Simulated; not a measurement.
**CdF2: the cell at several levels of theory**

One table from this session's results is given with a row withheld; the runs are named, their logs left out.

Code: an electronic-structure code. PAW datasets, plane waves, zero pressure. The calculation is spin-unpolarised, and the structure need not be a phase that has been made.

### Starting point

The sheet's in-plane cell has a = 2.451 Å, b = 2.451 Å (γ = 120.0°), and its outermost atoms lie 2.39 Å apart along the normal. Cd has 6 F at 1.85 Å; F has 3 Cd at 1.85 Å.

The structure in full:

```
Cd F
1.0
     2.45132    0.00000    0.00000
    -1.22566    2.12291    0.00000
     0.00000    0.00000   18.00000
Cd F
1 2
Direct
  0.33333 0.66667 0.50000
  0.66667 0.33333 0.56648
  0.66667 0.33333 0.43352
```
The sheet repeats along a and b alone.

The first run:

input.yaml

```yaml
crystal:
  lattice:
    - [2.45131971, 0.0, 0.0]
    - [-1.225659855, 2.1229051417, 0.0]
    - [0.0, 0.0, 18.0]
  atoms:
    - { symbol: Cd, position: [0.3333333333, 0.6666666667, 0.5] }
    - { symbol: F, position: [0.6666666667, 0.3333333333, 0.5664837367] }
    - { symbol: F, position: [0.6666666667, 0.3333333333, 0.4335162633] }
  periodic: [true, true, false]
kpoints:
  mp_grid: { grid: [12, 12, 1] }
hamiltonian:
  xc: pbe
scf:
  occupations: { method: fermi_dirac, width: 0.02 }
relax:
  f_tol: 0.005
  cell: {}
```

Steps of the session up to this table: Relaxation with PBE; Relaxation with r2SCAN; PBEsol: cell and atoms; Relaxing with LDA; Relaxation with HSE06.

One table of the session follows, with a row left open; its other results are not shown here.

| level | a (Å) | area (Å²/atom) |
| --- | --- | --- |
| PBE | 3.341 | 3.222 |
| r2SCAN | 3.284 | 3.113 |
| PBEsol | 3.273 | 3.092 |
| LDA | ? | ? |
| HSE06 | 3.315 | 3.172 |

Q: Estimate the row for LDA from the others.

As computed: a (Å): 3.219; area (Å²/atom): 2.991. In the column «a (Å)» it is the lowest.

LDA gives the smallest cell and PBE the largest; they differ by 7.7 % in area, a mean of 3.8 % in length. The meshes differ: PBE 12×12×1, r2SCAN 12×12×1, PBEsol 12×12×1, LDA 12×12×1, HSE06 6×6×1.

To keep in mind: Warnings in the runs' records: band table not solved further, slab cell height set.

Wall-clock times with 3 atoms in the input: r2SCAN relaxation, 10 s; LDA relaxation, 27 s; PBEsol relaxation, 29 s; PBE relaxation, 32 s; HSE06 relaxation, 93 s. They ran on one NVIDIA H100 GPU, with 2 threads of AMD EPYC 7R13 (Zen 3). This isn't a like-for-like benchmark. The hosts were shared, and the program was a development build.
